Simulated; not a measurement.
SmTa3Cl2: start and end of a relaxation

The guess for SmTa3Cl2 was made by a generator: random cell by space group and Wyckoff sites (P4mm, No. 99). Lengths were set from tabulated atomic sizes, so they are only a guess.

start:

Space group P4mm (No. 99). a = 4.893 Å, b = 4.893 Å, c = 5.762 Å, α = 90.00°, β = 90.00°, γ = 90.00°
```csv
atom,site,symmetry,x,y,z
Sm,1b,4mm,0.5000,0.5000,0.4079
Ta,1a,4mm,0.0000,0.0000,0.5552
Ta,2c,2mm.,0.5000,0.0000,0.8225
Cl,2c,2mm.,0.5000,0.0000,0.3065
```

The calculation used DFT PBE, scalar-relativistic, plane waves, PAW, and for the lanthanide a 4f-in-core norm-conserving potential. Cutoff 690 eV, Gaussian smearing, Γ-centred meshes. Cell and atoms relax first on a coarse mesh, the cell is then made exact in the group found at 0.06 to 0.08 Å, and last on a converged mesh; the steps can't lower the symmetry of their start. No spin polarisation.

end:

Space group P4mm (No. 99). a = 4.459 Å, b = 4.459 Å, c = 6.991 Å, α = 90.00°, β = 90.00°, γ = 90.00°
```json
{"atom": "Sm", "site": "1b", "symmetry": "4mm", "x": "0.5000", "y": "0.5000", "z": "0.4721"}
{"atom": "Ta", "site": "1a", "symmetry": "4mm", "x": "0.0000", "y": "0.0000", "z": "0.6389"}
{"atom": "Ta", "site": "2c", "symmetry": "2mm.", "x": "0.5000", "y": "0.0000", "z": "0.8481"}
{"atom": "Cl", "site": "2c", "symmetry": "2mm.", "x": "0.5000", "y": "0.0000", "z": "0.2071"}
```

The symmetry stays P4mm (No. 99). The volume per atom grows by 0.8 %, from 23.0 to 23.2 Å³. The shortest distance goes from 2.52 Å (Sm–Cl) to 2.51 Å (Ta–Cl). The ratio c/a of the conventional cell changes by a factor of 1.33.

| Quantity | Value |
| --- | --- |
| Volume per atom | 23.17 Å³ |
| Density | 9.13 g/cm³ |
| Formation energy | −0.18 eV/atom |
| Gap on the 8×8×6 mesh of the 6-atom cell | 0 eV (a metal) |

The zero of energy is the elements' standard structures at the same level (Cl₂ as a molecule); no fitted shifts are applied.

The last run used Gaussian smearing of 0.10 eV. Spin–orbit coupling, which can matter for Ta, is left out. Trial moments died out on the coarse mesh, so the last step has no spin; another magnetic start might hold. Symmetry constrained the relaxation, so the result can be a saddle point. Another cell of the same search, in P3m1, lies 67 meV/atom lower, so this cell isn't the stable form at this level.

The lanthanide is trivalent by construction, without f bands, f moments or other valences. The reference runs of the other elements, and any phases without the lanthanide, used 420 eV, which shifts energies against them by under 10 meV/atom. The lanthanide's reference is the lowest of its hcp, dhcp and fcc cells.

Wall times with 6 atoms in the input, where recorded: PBE single point (2 runs), 69 to 74 s each on one thread; PBE cell relaxation (3 runs), 57 s to 7 min each on 1 to 4 threads. They ran on Arm Neoverse V1. Launch command of the longest: `dft run input.yaml --threads 1 --pin off --max-ram 2816MiB --backend cpu --events-out ev --progress --plain --runs-dir out`. Each time covers all that its run computed. The hosts were shared with other jobs. The program was a development build.
